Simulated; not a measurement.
## Two states of LiNiS2

```xyz
8
Lattice="0.0000 0.0000 5.1214 5.9275 0.0000 0.0000 2.9637 5.1356 -2.5607" Properties=species:S:1:pos:R:3 pbc="T T T"
S     1.1855    1.1812    3.8410
S     7.7057    3.9544    1.2803
S     4.1492    3.9544   -1.2803
S     4.7420    1.1812    1.2803
Li    5.9275    2.8759    0.0000
Li    2.9637    2.2597    2.5607
Ni    0.0000    0.0000    0.0000
Ni    0.0000    0.0000    2.5607
```

The numbers come from plane-wave PAW DFT: r2SCAN, with U_eff = 6.0 eV on Ni d (all-electron-ortho-atomic projectors), 500 eV, 4×4×4 Γ-centred k points, fermi-dirac occupations (width 0.1 eV). Nothing was relaxed.

State A: no moments (no spin polarisation). State B: Ni7 up, Ni8 down (collinear spin).

**Question.** Compare the two self-consistent states.

**Answer.** State B is lower by 126.6 meV an atom at zero smearing; in free energy at this smearing B lies -119.7 meV an atom from A.

```
state  free energy (meV/atom)  largest moment in a small sphere (μB)  net moment (μB/cell)  gap on mesh (eV)  pressure (GPa)  largest force (eV/Å)
    A                   119.7                                   0.00                  0.00             metal             3.2                  0.69
    B                     0.0                                   1.32                  0.03              0.11             9.4                  2.12
```

Origin: a known structure type with other elements, at an estimated volume, so it need not be a known compound. Caveats: another magnetic order, which this cell may not hold, can open a gap; the k mesh is coarse if the cell is a metal; atoms or cell far from equilibrium; the gap is not wide against the smearing.

Of two timed runs behind this (inputs of 8 atoms), the shorter needed 90 s of wall time and the longer 3.6 min, on one thread (processor not recorded). The program was a development build.
